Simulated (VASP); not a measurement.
# PtSe (F-43m) in VASP: reference runs

Aim: a first look at PtSe with PBE, on the cell as given and on a disturbed one.

All numbers are computed with VASP 6.6.1; they aren't measurements. Logs are shortened: lines on timing, memory, paths and dates and some standing lists are left out, and cuts for length are marked.

## 1. Starting point

Symmetry: F-43m, No. 216, cubic system. Conventional cell: a = 6.075 Å, b = 6.075 Å, c = 6.075 Å, α = 90.00°, β = 90.00°, γ = 90.00°. Pt (site symmetry -43m) is surrounded by 4 Se at 2.63 Å. Se (site symmetry -43m) is surrounded by 4 Pt at 2.63 Å.

The cell comes from a database or a generator and needn't be the stable form of this composition.

## 2. Single point, PBE

INCAR reads:

```
SYSTEM = PtSe
PREC = Accurate ; ENCUT = 520
EDIFF = 1E-7 ; ISMEAR = -1
SIGMA = 0.05 ; LREAL = .False.
LASPH = .True. ; NELM = 60
ALGO = Normal ; ISIF = 2
LWAVE = .False. ; LCHARG = .False.
GGA = PE ; NBANDS = 15
```

KPOINTS reads:

```
Automatic mesh
0
Gamma
  8 8 8
  0 0 0
```

POSCAR reads:

```
PtSe
1.0
    0.0000000000      3.0374472300      3.0374472300
    3.0374472300      0.0000000000      3.0374472300
    3.0374472300      3.0374472300      0.0000000000
Pt Se
1 1
Direct
    0.0000000000      0.0000000000      0.0000000000
    0.2500000000      0.2500000000      0.2500000000
```

Potentials or basis: VASP PAW PBE potentials, release 64 (Pt, Se).

Started as:

```bash
$ cat potpaw_PBE.64/Pt/POTCAR potpaw_PBE.64/Se/POTCAR > POTCAR
$ mpirun -np 1 vasp_std > vasp.out
```

OUTCAR:

```text
SYSTEM = PtSe
   PREC = Accurate
   ENCUT = 520
   EDIFF = 1E-7
   ISMEAR = -1
   LREAL = .False.
   LASPH = .True.
   NELM = 60
   ISIF = 2
   GGA = PE

 ion  position               nearest neighbor table
   1  0.000  0.000  0.000-   2 2.63   2 2.63   2 2.63   2 2.63
   2  0.250  0.250  0.250-   1 2.63   1 2.63   1 2.63   1 2.63

  LATTYP: Found a face centered cubic cell.
 ALAT       =     6.0748944600

  Lattice vectors:

 A1 = (   0.0000000000,   3.0374472300,   3.0374472300)
 A2 = (   3.0374472300,   0.0000000000,   3.0374472300)
 A3 = (   3.0374472300,   3.0374472300,   0.0000000000)

Analysis of symmetry for initial positions (statically):
=====================================================================
 Subroutine PRICEL returns:
 Original cell was already a primitive cell.

 Routine SETGRP: Setting up the symmetry group for a
 face centered cubic supercell.

 Subroutine GETGRP returns: Found 24 space group operations
 (whereof 24 operations were pure point group operations)
 out of a pool of 48 trial point group operations.

The static configuration has the point symmetry T_d .

Analysis of symmetry for dynamics (positions and initial velocities):
=====================================================================
 Subroutine PRICEL returns:
 Original cell was already a primitive cell.

 Routine SETGRP: Setting up the symmetry group for a
 face centered cubic supercell.

 Subroutine GETGRP returns: Found 24 space group operations
 (whereof 24 operations were pure point group operations)
 out of a pool of 48 trial point group operations.

The dynamic configuration has the point symmetry T_d .

 Subroutine INISYM returns: Found 24 space group operations
 (whereof 24 operations are pure point group operations),
 and found     1 'primitive' translations

----------------------------------------------------------------------------------------

                                     Primitive cell

  volume of cell :      56.0475

  direct lattice vectors                    reciprocal lattice vectors
     0.000000000  3.037447230  3.037447230    -0.164611913  0.164611913  0.164611913
     3.037447230  0.000000000  3.037447230     0.164611913 -0.164611913  0.164611913
     3.037447230  3.037447230  0.000000000     0.164611913  0.164611913 -0.164611913

  length of vectors
     4.295599068  4.295599068  4.295599068     0.285116197  0.285116197  0.285116197

  position of ions in fractional coordinates (direct lattice)
     0.000000000  0.000000000  0.000000000
     0.250000000  0.250000000  0.250000000

  ion indices of the primitive-cell ions
   primitive index   ion index
                 1           1
                 2           2

----------------------------------------------------------------------------------------

 KPOINTS: Automatic mesh

Automatic generation of k-mesh.
 Grid dimensions read from file:
 generate k-points for:    8    8    8

 Generating k-lattice:

  Cartesian coordinates                     Fractional coordinates (reciprocal lattice)
    -0.020576489  0.020576489  0.020576489     0.125000000  0.000000000  0.000000000
     0.020576489 -0.020576489  0.020576489     0.000000000  0.125000000  0.000000000
     0.020576489  0.020576489 -0.020576489     0.000000000  0.000000000  0.125000000

  Length of vectors
     0.035639525  0.035639525  0.035639525

  Shift w.r.t. Gamma in fractional coordinates (k-lattice)
     0.000000000  0.000000000  0.000000000

 Subroutine IBZKPT returns following result:
 ===========================================

 Found     29 irreducible k-points:

 Following reciprocal coordinates:
            Coordinates               Weight
  0.000000  0.000000  0.000000      1.000000
  0.125000  0.000000  0.000000      8.000000
  0.250000  0.000000  0.000000      8.000000
  0.375000  0.000000  0.000000      8.000000
  0.500000  0.000000  0.000000      4.000000
  0.125000  0.125000  0.000000      6.000000
[... 16 lines left out ...]
  0.500000  0.250000  0.125000     48.000000
 -0.375000  0.250000  0.125000     24.000000
 [... further k-points ...]
   k-points           NKPTS =     29   k-points in BZ     NKDIM =     29   number of bands    NBANDS=     15
   number of dos      NEDOS =    301   number of ions     NIONS =      2
   total plane-waves  NPLWV =  32768
   dimension x,y,z NGX =    32 NGY =   32 NGZ =   32
   dimension x,y,z NGXF=    64 NGYF=   64 NGZF=   64
   ions per type =               1   1
   NGX,Y,Z   is equivalent  to a cutoff of  12.38, 12.38, 12.38 a.u.
   NGXF,Y,Z  is equivalent  to a cutoff of  24.77, 24.77, 24.77 a.u.
 SYSTEM =  PtSe
   PREC   = accura    normal or accurate (medium, high low for compatibility)
   ISTART =      0    job   : 0-new  1-cont  2-samecut
   ICHARG =      2    charge: 1-file 2-atom 10-const
   ISPIN  =      1    spin polarized calculation?
   LNONCOLLINEAR =      F non collinear calculations
   LSORBIT =      F    spin-orbit coupling
   LASPH  =      T    aspherical Exc in radial PAW
   ENCUT  =  520.0 eV  38.22 Ry    6.18 a.u.   7.99  7.99  7.99*2*pi/ulx,y,z
   NELM   =     60;   NELMIN=  2; NELMDL= -5     # of ELM steps
   EDIFF  = 0.1E-06   stopping-criterion for ELM
   LREAL  =      F    real-space projection
   EDIFFG = 0.1E-05   stopping-criterion for IOM
   NSW    =      0    number of steps for IOM
   IBRION =     -1    ionic relax: 0-MD 1-quasi-New 2-CG
   NFREE  =      0    steps in history (QN), initial steepest desc. (CG)
   ISIF   =      2    stress and relaxation
   ISYM   =      2    0-nonsym 1-usesym 2-fastsym
   POTIM  = 0.5000    time-step for ionic-motion
   TEBEG  =    0.0;   TEEND  =   0.0 temperature during run
   PSTRESS=    0.0 pullay stress
   NELECT =      16.0000    total number of electrons
   NUPDOWN=      -1.0000    fix difference up-down
   EMIN   =  10.00;   EMAX   =-10.00  energy-range for DOS
   EFERMI =   0.00;   METHOD = LEGACY
   ISMEAR =    -1;   SIGMA  =   0.05  broadening in eV -4-tet -1-fermi 0-gaus
   EFERMI_NEDOS =   21; number of points for ismear=-14 and -15
   IALGO  =     38    algorithm
   IMIX   =      4    mixing-type and parameters
     AMIX     =   0.40;   BMIX     =  1.00
     AMIX_MAG =   1.60;   BMIX_MAG =  1.00
  volume/ion in A,a.u.               =      28.02       189.11
  Fermi-wavevector in a.u.,A,eV,Ry     =   1.077944  2.037018 15.809462  1.161963
  Thomas-Fermi vector in A             =   2.213869
   LORBIT       =      0    0 simple, 1 ext, 2 COOP (PROOUT), +10 PAW based schemes
   GGA     = PE    functional components
   LHFCALC =     F    Hartree Fock is set to
   AEXX    =    0.0000 exact exchange contribution
   IVDW    =     0    specifies the selected vdW correction
   LEPSILON=     F    determine dielectric tensor
   LRPA    =     F    only Hartree local field effects (RPA)
 non-spin polarized calculation
  energy-cutoff  :      520.00
  volume of cell :       56.05
 maximum number of plane-waves:      1540
   NGX = 15   NGY = 15   NGZ = 15

 number of electron      16.0000002 magnetization

 Free energy of the ion-electron system (eV)
  ---------------------------------------------------
  ext. energy  EPLUGINS =         0.00000000
  ---------------------------------------------------
  free energy    TOTEN  =        -9.13496692 eV

  energy without entropy =       -9.11319842  energy(sigma->0) =       -9.12408267

 E-fermi :   2.9826     XC(G=0):  -9.1305

 val. band max:        2.9710533870   @ k =  -0.3750   0.1250   0.0000
 cond. band min:       2.9943399372   @ k =  -0.2500   0.3750   0.1250
 fundamental gap:      0.0232865503
 Fermi energy:         2.9825581432

 k-point     1 :       0.0000    0.0000    0.0000
  band No.  band energies     occupation
      1     -10.6231      2.00000
      2      -1.3404      2.00000
      3      -1.3404      2.00000
      4      -1.3404      2.00000
      5       0.8817      2.00000
      6       0.8817      2.00000
      7       3.3243      0.00215
      8       4.6706      0.00000
      9       4.6706      0.00000
     10       4.6706      0.00000
     11       9.5720      0.00000
     12       9.5720      0.00000
     13       9.5720      0.00000
     14      13.0320      0.00000
     15      15.3627      0.00000

 k-point     2 :       0.1250    0.0000    0.0000
  band No.  band energies     occupation
      1     -10.5636      2.00000
      2      -1.4618      2.00000
      3      -1.2967      2.00000
      4      -1.2967      2.00000
      5       0.8706      2.00000
      6       0.8706      2.00000
      7       3.1431      0.07750
      8       4.5092      0.00000
      9       4.5092      0.00000
     10       4.7495      0.00000
     11       9.1650      0.00000
     12       9.7829      0.00000
     13       9.7829      0.00000
     14      13.8774      0.00000
     15      14.4682      0.00000

 k-point     3 :       0.2500    0.0000    0.0000
  band No.  band energies     occupation
      1     -10.4155      2.00000
      2      -1.6837      2.00000
      3      -1.1957      2.00000
      4      -1.1957      2.00000
      5       0.8743      2.00000
      6       0.8743      2.00000
      7       2.3847      1.99999
      8       4.1148      0.00000
      9       4.1148      0.00000
     10       5.1082      0.00000
     11       9.1103      0.00000
     12      10.1927      0.00000
     13      10.1927      0.00000
     14      13.5704      0.00000
     15      14.1420      0.00000
[... 343 lines left out ...]
 k-point    23 :       0.5000    0.2500    0.1250
  band No.  band energies     occupation
      1     -10.1768      2.00000
      2      -1.8013      2.00000
      3      -1.1395      2.00000
      4      -0.9170      2.00000
      5       0.8081      2.00000
      6       0.9668      2.00000
      7       1.5469      2.00000
      8       2.5190      1.99981
      9       3.3382      0.00163
     10       6.7254      0.00000
     11       9.1127      0.00000
     12       9.7893      0.00000
     13      11.4825      0.00000
     14      13.5109      0.00000
     15      15.4000      0.00000

 k-point    24 :      -0.3750    0.2500    0.1250
  band No.  band energies     occupation
      1     -10.1233      2.00000
      2      -1.7175      2.00000
      3      -1.2084      2.00000
      4      -0.8641      2.00000
      5       0.7659      2.00000
      6       0.9607      2.00000
      7       1.3088      2.00000
      8       2.4532      1.99995
      9       3.1155      0.13083
     10       6.8167      0.00000
     11       9.3404      0.00000
     12      10.1227      0.00000
     13      11.6325      0.00000
     14      13.4458      0.00000
     15      14.9793      0.00000

 [... further k-points ...]

------------------------ aborting loop because EDIFF is reached ----------------------------------------

  FORCE on cell =-STRESS in cart. coord.  units (eV):
  Direction    XX          YY          ZZ          XY          YZ          ZX
  --------------------------------------------------------------------------------------
  -------------------------------------------------------------------------------------
  Total       -3.8983470     -3.8983470     -3.8983470     -0.0000000      0.0000000     -0.0000000
  in kB     -111.4383970   -111.4383970   -111.4383970     -0.0000000      0.0000000     -0.0000000
  external PRESSURE =    -111.4383970 kB  Pullay stress =       0.0000000 kB

 VOLUME and BASIS-vectors are now :
 -----------------------------------------------------------------------------
  energy-cutoff  :      520.00
  volume of cell :       56.05
      direct lattice vectors                 reciprocal lattice vectors
     0.000000000  3.037447230  3.037447230    -0.164611913  0.164611913  0.164611913
     3.037447230  0.000000000  3.037447230     0.164611913 -0.164611913  0.164611913
     3.037447230  3.037447230  0.000000000     0.164611913  0.164611913 -0.164611913

 POSITION                                       TOTAL-FORCE (eV/Angst)
 -----------------------------------------------------------------------------------
      0.00000      0.00000      0.00000        -0.000000     -0.000000     -0.000000
      1.51872      1.51872      1.51872         0.000000      0.000000      0.000000
 -----------------------------------------------------------------------------------
    total drift:                               -0.000000     -0.000000     -0.000000

  FREE ENERGIE OF THE ION-ELECTRON SYSTEM (eV)
  ---------------------------------------------------
  free  energy   TOTEN  =        -9.1349669198 eV

  energy  without entropy=       -9.1131984228  energy(sigma->0) =       -9.12408267
```

Wall time 14 s (1 thread of AMD EPYC 9R45 (Zen 5), shared host); peak memory 0.15 GiB.

What came out:

* Free energy: -9.1350 eV
* Pressure: -11.1 GPa
* Band gap on the k mesh: none (metal or under the smearing width)

The run has no spin-orbit coupling, so splittings on Pt are missing.

## 3. Single point, PBE (atoms moved at random, drawn with an rms of 0.05 Å)

INCAR reads:

```
PREC     = Accurate       # precision mode
ENCUT    = 520            # plane-wave cutoff, eV
EDIFF    = 1E-7           # SCF threshold, eV
ISMEAR   = -1             # smearing method
SIGMA    = 0.05           # smearing width, eV
LREAL    = F              # projectors in reciprocal space
LASPH    = T              # aspherical terms in the spheres
NELM     = 100            # most SCF steps
ALGO     = Normal         # electronic algorithm
ISIF     = 2              # what is computed and relaxed
LWAVE    = F              # write WAVECAR
LCHARG   = T              # write CHGCAR
GGA      = PE             # functional
LELF     = T              # ELF
LVHAR    = T            
NBANDS   = 15             # bands
```

KPOINTS reads:

```
regular mesh
0
Gamma
  8 8 8
```

POSCAR reads:

```
PtSe
1.0
    0.0000000000      3.0374472300      3.0374472300
    3.0374472300      0.0000000000      3.0374472300
    3.0374472300      3.0374472300      0.0000000000
Pt Se
1 1
Direct
    0.0024480000     -0.0003100000      0.0014500000
    0.2427380000      0.2420910000      0.2658690000
```

Potentials or basis: VASP PAW PBE potentials, release 64 (Pt, Se).

Started as:

```bash
$ cat potpaw_PBE.64/Pt/POTCAR potpaw_PBE.64/Se/POTCAR > POTCAR
$ mpirun -np 1 vasp_std > vasp.out
```

Run time: 1.9 min. Hardware: 1 thread of AMD EPYC 9R45 (Zen 5), shared host; peak memory 0.33 GiB.

The run converged. Its results:

| Property | Result |
| --- | --- |
| Free energy | -9.1319 eV |
| Pressure | -11.1 GPa |
| Largest force | 0.107 eV/Å |
| Band gap on the k mesh | none (metal or under the smearing width) |

Forces in eV/Å, atoms in the order of the input:
```
Pt   0.041  0.031 -0.094
Se  -0.041 -0.031  0.094
```

Stress tensor (GPa, compression positive):
```
-11.07  -0.12   0.01
 -0.12 -11.07   0.03
  0.01   0.03 -11.06
```

Levels at points of the mesh, in eV from the Fermi level:
```csv
k point,band 5,band 6,band 7,band 8,band 9,band 10,band 11,band 12
"(0.00, 0.00, 0.00)",-2.10,-2.10,0.34,1.61,1.68,1.77,6.59,6.60
"(0.50, 0.00, 0.00)",-2.01,-1.95,-1.80,0.55,0.64,2.39,7.33,7.44
"(0.00, 0.50, 0.00)",-2.02,-1.95,-1.81,0.53,0.63,2.41,7.32,7.46
"(0.00, 0.00, 0.50)",-2.04,-2.00,-1.93,0.37,0.43,2.53,7.44,7.58
"(0.50, 0.50, 0.50)",-2.04,-1.96,-1.86,0.44,0.55,2.47,7.33,7.51
"(0.50, 0.50, 0.00)",-2.07,-1.85,-1.84,-0.99,-0.81,4.24,4.51,8.90
"(0.00, 0.50, 0.50)",-2.07,-1.84,-1.84,-0.93,-0.86,4.26,4.48,8.90
"(0.50, 0.00, 0.50)",-2.07,-1.84,-1.84,-0.92,-0.87,4.26,4.48,8.90
```

The run has no spin-orbit coupling, so splittings on Pt are missing.
